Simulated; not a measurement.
The calculation used an electronic-structure code, DFT PBE, scalar-relativistic, plane waves, PAW. All cells share a 420 eV cutoff and Γ-centred k meshes spaced at most about 0.3 Å⁻¹ (about 0.25 or finer for metals, 2π included). Spin is collinear in cells that carry moments; the others ran without spin or lost their moments.

Each guess is relaxed in cell and atoms at zero pressure, on a coarse mesh first where it starts far from rest and then on a converged one. The steps can't lower the symmetry of the start, but it can rise. Energies are static (0 K, no zero-point motion).

Two unrelaxed guesses for Ge5Mo:

A.

```
CELL_PARAMETERS angstrom
5.16901 0.00000 0.00000
-2.58450 4.47649 0.00000
0.00000 0.00000 4.92982
ATOMIC_POSITIONS crystal
Ge 0.00000 0.65828 0.00000
Ge 0.65828 0.00000 0.00000
Ge 0.34172 0.34172 0.00000
Ge 0.66667 0.33333 0.50000
Ge 0.33333 0.66667 0.50000
Mo 0.00000 0.00000 0.50000
```

B.

```
CELL_PARAMETERS angstrom
0.00000 3.82014 3.82014
3.82014 0.00000 3.82014
3.82014 3.82014 0.00000
ATOMIC_POSITIONS crystal
Ge 0.75000 0.75000 0.75000
Ge 0.37500 0.37500 0.87500
Ge 0.37500 0.87500 0.37500
Ge 0.87500 0.37500 0.37500
Ge 0.37500 0.37500 0.37500
Mo 0.00000 0.00000 0.00000
```

Question: Where do they end, and which end is lower?

Answer: A ends lower, by 0.38 eV/atom. A: P-62m at 19.0 Å³/atom → P-62m at 17.2 Å³/atom; B: F-43m at 18.6 Å³/atom → F-43m at 18.2 Å³/atom. Counting Ge atoms around Mo (those within 1.25 times the shortest such distance or 1.15 times the sum of covalent radii, 1.27 where that leaves under three), the end of A has Mo 12 and the end of B has Mo 16. End of A. Conventional cell: a = 5.007 Å, c = 4.753 Å. Around Ge on a site of symmetry m2m lie 2 Ge at 2.72 Å, 2 Mo at 2.85 Å and 8 Ge at 2.93–2.98 Å; Ge on a site of symmetry -6 is surrounded by 3 Mo at 2.89 Å and 9 Ge at 2.89–2.93 Å; around Mo lie 12 Ge at 2.85–2.89 Å. End of B. Conventional cell: a = 7.591 Å. Around Ge on a site of symmetry -43m lie 12 Ge at 3.15 Å and 4 Mo at 3.29 Å; Ge on a site of symmetry 3m is surrounded by 6 Ge at 2.67–2.70 Å, 3 Mo at 3.15 Å and 3 Ge at 3.15 Å; Mo is surrounded by 16 Ge at 3.15–3.29 Å.

Ends held by symmetry can be saddle points. Neither end is the lowest form computed: that has space group P4/mmm (No. 123) and lies 58 meV/atom below the better end. Even the lowest of the cells shown lies +0.25 eV/atom against the elements. The magnetic state reached may not be the lowest. Some types were kept out of the candidates beforehand, so the set may lack a known form.
